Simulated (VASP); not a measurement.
Crystal: BaCeO3.

```
Ba Ce O
1.0
     4.39154    0.00000    0.00000
     0.00000    4.39154    0.00000
     0.00000    0.00000    4.39154
Ba Ce O
1 1 3
Direct
  0.00000 0.00000 0.00000
  0.50000 0.50000 0.50000
  0.00000 0.50000 0.50000
  0.50000 0.50000 0.00000
  0.50000 0.00000 0.50000
```

The cell comes from a database or a generator and needn't be the stable form of this composition.

```yaml
Program: VASP 6.6.1
Task: relaxation of cell and atoms
Functional: PBEsol
Potentials_or_basis: VASP PAW PBE potentials, release 64 (Ba_sv, Ce, O)
Cutoff: 600 eV
k_mesh: 6 × 6 × 6
Occupations: gaussian, width 0.02 eV
Spin: no spin polarisation
Hubbard_terms: Ce f U = 4.0 eV
```

At the start: pressure 5.4 GPa; volume 16.94 Å³/atom.

Task: Where does the relaxation end?

Result: Over 3 steps the energy falls by 11.2 meV/atom and the volume is 17.64 Å³/atom (+4.1 %); space group Pm-3m (No. 221, to 0.05 Å).

Step by step:
```
step  energy change (eV)  largest force (eV/Å)  pressure (GPa)  volume (Å³)
   1              0.0000                0.0000            5.38        84.69
   2             -0.0006                0.0000           -4.63        91.86
   3             -0.0562                0.0000           -0.01        88.18
```

Final structure:
```
Ba Ce O
1.0
     4.45098    0.00000    0.00000
     0.00000    4.45098    0.00000
     0.00000    0.00000    4.45098
Ba Ce O
1 1 3
Direct
  0.00000 0.00000 0.00000
  0.50000 0.50000 0.50000
  0.00000 0.50000 0.50000
  0.50000 0.50000 0.00000
  0.50000 0.00000 0.50000
```

Caveat: the PAW data sets were made with another functional, which shifts forces and pressure a little.

Run time: the PBEsol+U cell relaxation behind this (5 atoms in its input) took 3.9 min of wall time on one MPI rank of Intel Xeon Platinum 8559C (Emerald Rapids). Command: `mpirun -np 1 vasp_std > vasp.out`. The host was shared with other jobs, which can slow a run.
